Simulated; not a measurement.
**KI: a single-point run**

The task is a single-point run on KI. The structure is shown as the input types it. The cell is built on a prototype (zincblende) and needn't be the phase found in nature.

Computed with an electronic-structure code (density functional or hybrid calculation with the settings of its input, plane waves (as first typed), unless a step's input says otherwise).

6 further runs of the same task are left out: 1 for a known fault of the program, 5 that didn't finish.

## Step 1: The system as given

The structure is cubic, space group F-43m (No. 216). Conventional cell: a = 7.932 Å, b = 7.932 Å, c = 7.932 Å, α = 90.00°, β = 90.00°, γ = 90.00°. Around K (site symmetry -43m) lie 4 I at 3.43 Å. Around I (site symmetry -43m) lie 4 K at 3.43 Å.

Structure file:

```
CELL_PARAMETERS angstrom
0.00000 3.96589 3.96589
3.96589 0.00000 3.96589
3.96589 3.96589 0.00000
ATOMIC_POSITIONS crystal
K 0.00000 0.00000 0.00000
I 0.25000 0.25000 0.25000
```

## Step 2: The run

File input.yaml:

```yaml
crystal:
  lattice:
    - [0.0, 3.9658942823, 3.9658942823]
    - [3.9658942823, 0.0, 3.9658942823]
    - [3.9658942823, 3.9658942823, 0.0]
  atoms:
    - { symbol: K, position: [0.0, 0.0, 0.0] }
    - { symbol: I, position: [0.25, 0.25, 0.25] }
kpoints:
  mp_grid: { grid: [4, 4, 4] }
hamiltonian:
  xc: pbesol
scf:
  occupations: { method: fixed }
  n_extra_bands: 4
  mixing: { beta: 0.005 }
  max_iter: 50
output:
  forces: true
  stress: true
  eigenvalues: true
```

Started as:

```console
$ dft run input.yaml --threads 4 --pin off --max-ram 3686MiB --backend cpu --events-out ev --progress --plain --runs-dir out
```

**Question.** How will this run end, and is anything wrong with its input?

The run converged and reported no error. That alone doesn't make the input a sound one.

In the input, scf.mixing.beta is 0.005. The risk: mixing too weak. Here it converged all the same; such a setting changes the road, not the converged state.

Run again and compare: delete scf.mixing.beta (the default then holds).

Time and hardware: of two timed runs behind this (inputs of 2 atoms), the shorter needed 0.6 s of wall time and the longer 0.76 s, on 4 threads of Arm Neoverse V2. For example: PBEsol single point, 0.6 s. The hosts were shared with other jobs. The program was a development build.
